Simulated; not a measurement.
A plane-wave DFT run (scalar-relativistic PAW potentials unless the input names others): input and command.

```yaml
crystal:
  lattice:
    - [1.5358831566, 0.8867425539, 7.3869382901]
    - [-1.5358831566, 0.8867425539, 7.3869382901]
    - [0.0, -1.7734851078, 7.3869382901]
  atoms:
    - { symbol: Ti, position: [0.0, 0.0, 0.0] }
    - { symbol: Ti, position: [0.2260227409, 0.2260227409, 0.2260227409] }
    - { symbol: Ti, position: [0.7739772591, 0.7739772591, 0.7739772591] }
    - { symbol: C, position: [0.3917003011, 0.3917003011, 0.3917003011] }
    - { symbol: C, position: [0.6082996989, 0.6082996989, 0.6082996989] }
basis:
  ecutwfc: 500
kpoints:
  mp_grid: { grid: [0, 12, 12] }
hamiltonian:
  xc: r2scan
scf:
  occupations: { method: gaussian, width: 0.1 }
  max_iter: 80
output:
  forces: true
  eigenvalues: true
  stress: true
```

```bash
dft run input.yaml --threads 1 --pin off --max-ram 2560MiB --backend cpu --events-out ev --progress --plain --runs-dir out
```

Task: What will the program do with this input?

Result: The program refuses it, because of a mesh with a zero (kpoints.mp_grid.grid: [12, 12, 12] → [0, 12, 12]). With the sound run's settings it is accepted.

Abridged log:
```
Error: invalid value for `kpoints.mp_grid.grid`: each dimension must be in 1..=255
```